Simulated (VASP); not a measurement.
AlAs (zincblende): one PBE relaxation of cell and atoms in two programs

Start cell

```
Al As
1.0
     0.00000    2.71205    2.71205
     2.71205    0.00000    2.71205
     2.71205    2.71205    0.00000
Al As
1 1
Direct
  0.00000 0.00000 0.00000
  0.25000 0.25000 0.25000
```

Each program uses its own PAW datasets. VASP's cell holds 8 valence electrons and the unnamed code's 18.

Cutoffs: 600 eV in VASP, 420 eV in the unnamed code. k meshes: 8×8×8 and 8×8×8.

|  | VASP | unnamed code |
| --- | --- | --- |
| relaxed cell vector lengths | 4.054, 4.054, 4.054 Å | 4.051, 4.051, 4.051 Å |
| relaxed cell volume | 47.12 Å³ | 46.99 Å³ |

Cost: the PBE relaxation behind this (2 atoms in its input) took 6.8 s (wall time) on one MPI rank of Intel Xeon 6975P-C. Launch command: `mpirun -np 1 vasp_std`. The host was shared, so the time is rough.
